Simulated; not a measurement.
# WO2: energy against volume, part 2 of 4

The task, for WO2: follow energy and moments against volume.

DFT PBE+U, scalar-relativistic, plane waves, PAW. Earlier steps stand in the parts before.

## (5) V/V0 = 0.96, start: ferromagnetic

File input.yaml:

```yaml
crystal:
  lattice:
    - [4.6594288162, 0.0, 0.0]
    - [0.0, 4.6594288162, 0.0]
    - [0.0, 0.0, 3.2211876125]
  atoms:
    - { symbol: W, position: [0.0, 0.0, 0.0], spin: 1.0 }
    - { symbol: W, position: [0.5, 0.5, 0.5], spin: 1.0 }
    - { symbol: O, position: [0.3021617982, 0.3021617982, 0.0] }
    - { symbol: O, position: [0.6978382018, 0.6978382018, 0.0] }
    - { symbol: O, position: [0.8021617982, 0.1978382018, 0.5] }
    - { symbol: O, position: [0.1978382018, 0.8021617982, 0.5] }
basis:
  ecutwfc: 420
kpoints:
  mp_grid: { grid: [6, 6, 8] }
hamiltonian:
  xc: pbe
  hubbard: { sites: [{ species: W, l: d, u_eff: 6.2 }] }
scf:
  occupations: { method: gaussian, width: 0.02 }
output:
  forces: true
  stress: true
  eigenvalues: true
  populations: true
magnetization:
  spin_polarized: true
```

Started as:

```
> dft run input.yaml --threads 1 --pin off --max-ram 2560MiB --backend cpu --events-out ev --progress --plain --runs-dir out
```

The log of the run:

```text
Warning: RAYON_NUM_THREADS=1 ignored (pool sized by the plan → 1); use --threads N
W: projections on atomic orbitals take those of the free atom [Kr 4d10 4f14] 5s2 5p6 5d4 6s2, of charge +0.00 (hamiltonian.pseudopotentials.projection_atoms); the dataset's partial waves leave at most 6.5e-5 of an orbital's norm unspanned inside its sphere
O: projections on atomic orbitals take those of the free atom [He] 2s2 2p4, of charge +0.00 (hamiltonian.pseudopotentials.projection_atoms); the dataset's partial waves leave at most 1.9e-8 of an orbital's norm unspanned inside its sphere
Engine: dft, x86_64-unknown-linux-gnu
Pseudopotentials: kind: paw
Pseudopotential: W, paw, valence charge 14, recommended cutoff 420 eV (normal), W.paw
Pseudopotential: O, paw, valence charge 6, recommended cutoff 420 eV (normal), O.paw
Functional definition: PBE
  parameter kappa = 0.804
  parameter beta = 0.06672455060314922
  exchange = pbe_x(kappa = kappa, mu = beta*pi^2/3)
  correlation = pbe_c(beta = beta)
Crystal: 6 atoms, lattice volume = 69.933 Å³
Basis set: ecut = 420 eV, 1395 PW (Γ), exchange–correlation on 64×64×48 points (8 copies of the dense FFT grid, shifted against one another)
Bands: 33, of which v1, the nominal top of the filled ones, is band 26 counted from 1 (25 counted from 0)
Symmetry: 16 space group operations
Space group: P42/mnm (ITA 136), of the structure as read, at distance tolerance 4.1e-5 Å
Magnetic group: BNS 136.495 (UNI 1155), of the structure as read, at distance tolerance 4.1e-5 Å
k-points: 50 of 288
Non-local potential: W, projectors of the file, l = 0: 3, l = 1: 2, l = 2: 2, l = 3: 1
Non-local potential: O, projectors of the file, l = 0: 2, l = 1: 2, l = 2: 1
PAW form: soft (Blöchl's): semilocal exchange-correlation on the pseudo side does not see the compensation charge
PAW one-centre angular grid: W, 590 points (default); XC on 64 Gauss nodes
PAW one-centre angular grid: O, 110 points (default); XC on 64 Gauss nodes
Initial density: superposition of atomic densities (chi_scale 0.1, normalization cell, long waves kept (reshape's long-wave potential 0.00 eV rms))
Starting moments: Σ|m| = 2 μB on 2 of 6 sites
Initial wavefunctions: pseudopotential atomic-orbital guess
Functional: x = pbe(κ = 0.804, μ = 0.2195149727645171), c = pbe(β = 0.06672455060314922)
SCF iter   1: F=—  HF=-23027.889490 eV  |F-HF|=—  |Δ(HF+E_count)|=         —  Δρ=7.69e-2 (↑6.47e-2 ↓7.69e-2)  dr2=1.21e1  dr2_m=6.03e-1  M=3.917 μB ∫|m|=3.941 μB  β_m=1.00  ethr=3.10e-3  ⟨swp⟩=6.1  Hψ=13686  notcnv=0
preconditioner: auto → Kerker (q_TF=auto, 2.597 Å⁻¹)  [metal: Δε(μ)=0.008 eV  Ē_g=12.792 eV  σ=0.020 eV  W_gap=0.22  n_scr=18 (ndim 8)  ℏωp=26.6 eV  f_vac=0.000  D(μ)=5.51/eV (n_scr^D=62)]
spin=Collinear: Kerker preconditioning applied to the charge; magnetization (m = ρ↑ − ρ↓) channel mixes plain (no charge-response kernel on spin).
SCF iter   2: F=—  HF=-23027.727430 eV  |F-HF|=—  |Δ(HF+E_count)|=   1.62e-1  Δρ=3.80e-2 (↑3.10e-2 ↓3.80e-2)  dr2=3.16e0  dr2_m=6.09e-2  M=4.000 μB ∫|m|=4.380 μB  β_m=1.00  ethr=3.10e-3  ⟨swp⟩=2.1  Hψ=6557  notcnv=0  defer=153
preconditioner: auto → Resta (q_TF=auto, 2.597 Å⁻¹)  ε∞=5.6  [insulator: Δε(μ)=0.056 eV  Ē_g=12.478 eV  σ=0.020 eV  W_gap=0.70  n_scr=18 (ndim 8)  ℏωp=26.6 eV  f_vac=0.000  D(μ)=1.57/eV (n_scr^D=10)  ε∞_Penn≈5.6]
spin=Collinear: Resta preconditioning applied to the charge; magnetization (m = ρ↑ − ρ↓) channel mixes plain (no charge-response kernel on spin).
SCF iter   3: F=—  HF=-23027.968588 eV  |F-HF|=—  |Δ(HF+E_count)|=   2.41e-1  Δρ=1.90e-2 (↑1.90e-2 ↓1.63e-2)  dr2=3.04e-1  dr2_m=1.37e-2  M=4.000 μB ∫|m|=4.610 μB  β_m=1.00  ethr=3.10e-3  ⟨swp⟩=2.1  Hψ=5757  notcnv=0  defer=166
SCF iter   4: F=—  HF=-23028.431282 eV  |F-HF|=—  |Δ(HF+E_count)|=   4.63e-1  Δρ=5.64e-3 (↑5.64e-3 ↓4.96e-3)  dr2=5.27e-2  dr2_m=2.84e-3  M=4.000 μB ∫|m|=4.702 μB  β_m=1.00  ethr=5.84e-4  ⟨swp⟩=2.5  Hψ=4936  notcnv=0  defer=161
SCF iter   5: F=—  HF=-23028.701869 eV  |F-HF|=—  |Δ(HF+E_count)|=   2.71e-1  Δρ=2.89e-3 (↑2.89e-3 ↓2.26e-3)  dr2=1.03e-2  dr2_m=1.23e-3  M=4.000 μB ∫|m|=4.759 μB  β_m=0.30  ethr=1.01e-4  ⟨swp⟩=2.5  Hψ=5744  notcnv=0  defer=161
Mixer restart at iter 5: flushing history
spin-set hold released at iteration 5 (site moments contracting): the magnetisation degrees of freedom join the quasi-Newton model from the next iteration; the mixer history was flushed
SCF iter   6: F=—  HF=-23028.852678 eV  |F-HF|=—  |Δ(HF+E_count)|=   1.51e-1  Δρ=3.55e-3 (↑3.55e-3 ↓1.99e-3)  dr2=9.32e-3  dr2_m=2.02e-3  M=4.000 μB ∫|m|=4.764 μB  β_m=0.65  ethr=1.98e-5  ⟨swp⟩=2.1  Hψ=4104  notcnv=0  defer=161
SCF iter   7: F=—  HF=-23029.097431 eV  |F-HF|=—  |Δ(HF+E_count)|=   2.45e-1  Δρ=4.80e-3 (↑4.80e-3 ↓1.13e-3)  dr2=9.23e-3  dr2_m=3.93e-3  M=4.000 μB ∫|m|=4.686 μB  β_m=0.82  ethr=1.79e-5  ⟨swp⟩=3.2  Hψ=7471  notcnv=0  defer=161
SCF iter   8: F=—  HF=-23029.140831 eV  |F-HF|=—  |Δ(HF+E_count)|=   4.34e-2  Δρ=3.75e-3 (↑3.75e-3 ↓3.98e-4)  dr2=5.78e-3  dr2_m=2.49e-3  M=4.000 μB ∫|m|=4.536 μB  β_m=0.49  ethr=1.78e-5  ⟨swp⟩=2.6  Hψ=6832  notcnv=0  defer=160
SCF iter   9: F=—  HF=-23029.170156 eV  |F-HF|=—  |Δ(HF+E_count)|=   2.93e-2  Δρ=2.02e-3 (↑1.07e-3 ↓2.02e-3)  dr2=2.74e-3  dr2_m=7.41e-4  M=4.000 μB ∫|m|=4.372 μB  β_m=0.68  ethr=1.11e-5  ⟨swp⟩=3.0  Hψ=7261  notcnv=0  defer=160
SCF iter  10: F=—  HF=-23029.167480 eV  |F-HF|=—  |Δ(HF+E_count)|=   2.68e-3  Δρ=1.58e-3 (↑1.58e-3 ↓5.41e-4)  dr2=1.22e-3  dr2_m=3.88e-4  M=4.000 μB ∫|m|=4.249 μB  β_m=0.80  ethr=5.26e-6  ⟨swp⟩=2.2  Hψ=6487  notcnv=0  defer=163
SCF iter  11: F=—  HF=-23029.170401 eV  |F-HF|=—  |Δ(HF+E_count)|=   2.92e-3  Δρ=9.58e-4 (↑9.58e-4 ↓7.57e-5)  dr2=3.87e-4  dr2_m=1.59e-4  M=4.000 μB ∫|m|=4.348 μB  β_m=0.75  ethr=2.35e-6  ⟨swp⟩=2.7  Hψ=7202  notcnv=0  defer=164
SCF iter  12: F=—  HF=-23029.171963 eV  |F-HF|=—  |Δ(HF+E_count)|=   1.56e-3  Δρ=3.42e-4 (↑3.42e-4 ↓2.29e-5)  dr2=5.06e-5  dr2_m=1.98e-5  M=4.000 μB ∫|m|=4.316 μB  β_m=0.87  ethr=7.44e-7  ⟨swp⟩=2.0  Hψ=6024  notcnv=0  defer=162
SCF iter  13: F=—  HF=-23029.172158 eV  |F-HF|=—  |Δ(HF+E_count)|=   1.95e-4  Δρ=9.20e-5 (↑9.20e-5 ↓8.44e-6)  dr2=3.34e-6  dr2_m=1.48e-6  M=4.000 μB ∫|m|=4.304 μB  β_m=0.94  ethr=9.73e-8  ⟨swp⟩=2.2  Hψ=5778  notcnv=0  defer=160
SCF iter  14: F=—  HF=-23029.172173 eV  |F-HF|=—  |Δ(HF+E_count)|=   1.53e-5  Δρ=2.20e-5 (↑2.20e-5 ↓1.56e-6)  dr2=2.03e-7  dr2_m=7.72e-8  M=4.000 μB ∫|m|=4.300 μB  β_m=0.97  ethr=6.42e-9  ⟨swp⟩=2.4  Hψ=5845  notcnv=0  defer=160
iter 15 met the thresholds in force, and the SCF goes on: an eigenvalue changes by 0.07 meV, over its tolerance of 0.05 meV (output.eigenvalues, Limitations)
SCF iter  15: F=-23029.172174 eV  HF=-23029.172174 eV  |F-HF|=2.00e-9  |Δ(HF+E_count)|=   9.44e-7  Δρ=1.42e-6 (↑1.42e-6 ↓4.50e-7)  dr2=1.34e-9  dr2_m=2.68e-10  M=4.000 μB ∫|m|=4.299 μB  β_m=0.98  ethr=1.92e-10  ⟨swp⟩=11.4  Hψ=15803  notcnv=0
SCF iter  16: F=-23029.172174 eV  HF=-23029.172174 eV  |F-HF|=7.28e-11  |Δ(HF+E_count)|=   4.18e-9  Δρ=2.15e-7 (↑2.15e-7 ↓1.08e-7)  dr2=4.85e-11  dr2_m=8.10e-12  M=4.000 μB ∫|m|=4.299 μB  ethr=2.58e-12  ⟨swp⟩=1.1  Hψ=9351  notcnv=0
SCF 1 converged in 16 iterations: F = -23029.172174 eV  dr2 = 4.85e-11
Symmetry: 4 space group operations
k-points: 104 of 288
Initial density: read from a saved state, or passed on in memory by an earlier SCF of this step, an earlier step, the calling program or the single point that the run made first
Starting moments: Σ|m| = 2 μB on 2 of 6 sites; this step starts from the density that it was given
Initial wavefunctions: those read from a saved state, or passed on in memory by an earlier step or the calling program
iter 1 solved again at ethr=1.00e-12 eV; its pass at ethr=1.92e-6 eV (dr2=4.83e-11 eV) is discarded
SCF iter   1: F=—  HF=-23029.172174 eV  |F-HF|=—  |Δ(HF+E_count)|=         —  Δρ=2.16e-7 (↑2.16e-7 ↓1.06e-7)  dr2=4.81e-11  dr2_m=8.13e-12  M=4.000 μB ∫|m|=4.299 μB  ethr=1.00e-12  ⟨swp⟩=1.0  Hψ=37014  notcnv=0
preconditioner: auto → Resta (q_TF=auto, 2.597 Å⁻¹)  ε∞=5.7  [insulator: Δε(μ)=0.526 eV  Ē_g=12.354 eV  σ=0.020 eV  W_gap=1.00  n_scr=18 (ndim 8)  ℏωp=26.6 eV  f_vac=0.010  D(μ)=0.00/eV (n_scr^D=0)  ε∞_Penn≈5.7]
spin=Collinear: Resta preconditioning applied to the charge; magnetization (m = ρ↑ − ρ↓) channel mixes plain (no charge-response kernel on spin).
SCF iter   2: F=—  HF=-23029.172174 eV  |F-HF|=—  |Δ(HF+E_count)|=   3.16e-7  Δρ=3.64e-5 (↑3.64e-5 ↓2.36e-5)  dr2=2.07e-6  dr2_m=7.15e-8  M=4.000 μB ∫|m|=4.299 μB  ethr=1.92e-6  ⟨swp⟩=1.0  Hψ=24592  notcnv=0
SCF iter   3: F=-23029.172174 eV  HF=-23029.172174 eV  |F-HF|=7.49e-9  |Δ(HF+E_count)|=   2.72e-7  Δρ=3.76e-6 (↑3.76e-6 ↓1.82e-6)  dr2=1.58e-8  dr2_m=1.15e-9  M=4.000 μB ∫|m|=4.299 μB  ethr=1.92e-10  ⟨swp⟩=1.6  Hψ=14924  notcnv=0
an SCF along what the orbitals of the run's state read of its open shells (or to have them read: on a GPU, or by another smearing), with 12 of the crystal's symmetry operations given up (104 k-points in place of 50), reached no lower state that the run goes on to. This is no proof of a minimum
SCF converged after 16 iterations
an eigenvalue changed by more than its tolerance at an iteration that met the thresholds in force, so the SCF went on 1 time: the last check found none over its tolerance
Magnetization: 4.0000 μB (28.0000 up, 24.0000 down)
Absolute magnetization: 4.3012 μB (∫|ρ↑−ρ↓|, with the PAW one-centre terms)
Spin contamination: 0.0516 ħ² per cell (⟨S²⟩ above its minimum at these occupations)
Per-site moments (μB) at R_I (Å): [(1.0014573567658234, 0.8213177114094732), (1.0014573567658231, 0.8213177114094732), (-0.01837182843370849, 0.8213177114094732), (-0.018371828433708458, 0.8213177114094732), (-0.01837182843370837, 0.8213177114094732), (-0.018371828433708565, 0.8213177114094732)]
Free energy (F): -23029.172174 eV
Harris-Foulkes:  -23029.172174 eV  (|F-HF|=7.28e-11)
Internal energy: -23029.172174 eV  (E = F + TS)
E sigma→0 (E₀):  -23029.172174 eV
Fermi energy:    13.745676 eV
--- Per-component energies (eV) ---
  E_band       = -370.344234
  E_kinetic    = 1603.138594
  E_local      = -3120.700911  (includes V_loc(G=0)·N_el)
  E_nonlocal   = 193.740790
  E_hartree    = 1102.364933
  E_xc         = -826.370476
  E_vxc        = -850.578623  (∫ρ·V_xc dr)
  E_hubbard    = 8.857636  (on-site DFT+U / exact-exchange correction)
  E_vhub       = -6.159711  (the Hubbard potential's part of the band-sum identity)
  E_paw        = -17758.877076  (= ΣΔE_a)
  E_vpaw       = -394.524419  (= ΣTr[D̂ρ^β])
  E_aug_tail   = 0.010042  (compensation charges beyond the density's cutoff)
  E_ewald      = -4231.335707
  E_smearing   = -0.000000  (= −TS)
  E_closure    = -0.000000  (closes the sum)
  Σ components = -23029.172174   (vs F -23029.172174, Δ=0.00e0)
--- Forces (eV/Å), atoms counted from 1 ---
  atom   1  W      0.00000000     0.00000000     0.00000000
  atom   2  W      0.00000000    -0.00000000     0.00000000
  atom   3  O      0.00708005     0.00708005     0.00000000
  atom   4  O     -0.00708005    -0.00708005     0.00000000
  atom   5  O      0.00708005    -0.00708005     0.00000000
  atom   6  O     -0.00708005     0.00708005     0.00000000
  max |Σ_I F_I| component: 5.20e-18 eV/Å
--- Stress (GPa, compression-positive) ---
        9.899907       0.000000       0.000000
        0.000000       9.899907       0.000000
        0.000000       0.000000      11.686540
  P = ⅓ Tr σ = 10.4955 GPa (104.955 kbar)
--- Band table (eV; the first three rows and the last of 100) ---
  k-point 0 ↑: bands = ["-62.4090", "-62.4052", "-26.9404", "-26.9404", "-26.8245", "-26.8245", "-26.5179", "-26.4825", "-7.1622", "-5.9128", "-5.0399", "-5.0399", "3.3497", "4.7214", "6.3834", "6.4989", "6.4989", "8.7933", "8.8870", "8.8870", "9.5206", "10.1069", "10.1258", "10.5502", "10.5502", "10.5818", "10.5818", "11.1929", "14.0265", "16.7251", "17.0395", "17.0791", "19.7876"]
  k-point 1 ↑: bands = ["-62.4073", "-62.4036", "-26.9316", "-26.9316", "-26.8246", "-26.8246", "-26.5555", "-26.5223", "-7.0066", "-5.8345", "-5.0981", "-5.0981", "3.6506", "4.9590", "6.3176", "6.3176", "6.5370", "7.9921", "8.6107", "9.0509", "9.0509", "9.6151", "9.6151", "10.6589", "10.6705", "11.0251", "11.6390", "11.6390", "14.0088", "16.8672", "17.2595", "17.3284", "19.3050"]
  k-point 2 ↑: bands = ["-62.4046", "-62.4008", "-26.9083", "-26.9083", "-26.8266", "-26.8266", "-26.6432", "-26.6163", "-6.6030", "-5.6688", "-5.2394", "-5.2394", "4.4650", "5.5776", "5.9419", "5.9419", "6.8974", "6.9871", "7.4126", "8.8928", "8.8928", "9.4577", "9.4577", "10.4759", "11.0331", "11.1242", "12.5842", "12.5842", "14.1030", "16.3954", "17.9109", "18.5084", "18.8192"]
  k-point 49 ↓: bands = ["-61.5222", "-61.5222", "-25.8257", "-25.8257", "-25.7189", "-25.7189", "-25.3802", "-25.3802", "-5.5599", "-5.5599", "-5.4674", "-5.4674", "6.2888", "6.2888", "7.0415", "7.0415", "7.5531", "7.5531", "8.7388", "8.7388", "9.9376", "9.9376", "10.5109", "10.5109", "16.3610", "16.3610", "17.4594", "17.4594", "18.0670", "18.0670", "19.3814", "19.3814", "20.4305"]
Occupation matrices written to <dir>
--- Löwdin populations: 6 sites ---
  site symbol       q [e]    m [muB]
     0      W     12.3337     2.0430
     1      W     12.3337     2.0430
     2      O      6.7714    -0.0348
     3      O      6.7714    -0.0348
     4      O      6.7714    -0.0348
     5      O      6.7714    -0.0348
  spilling = 0.004750 (of n_electrons = 52.000000)
```

It took 50 s on 1 thread of Intel Xeon 6975P-C (Granite Rapids), shared host; peak memory 1.4 GiB.

This run gives -3838.1954 eV/atom at zero smearing, pressure 10.50 GPa, largest force 0.010 eV/Å and a gap of 0.53 eV on the mesh. Site moments in spheres: W +1.00 (×2) μB; cell moment 4.00 μB.

[end of part 2 of 4]
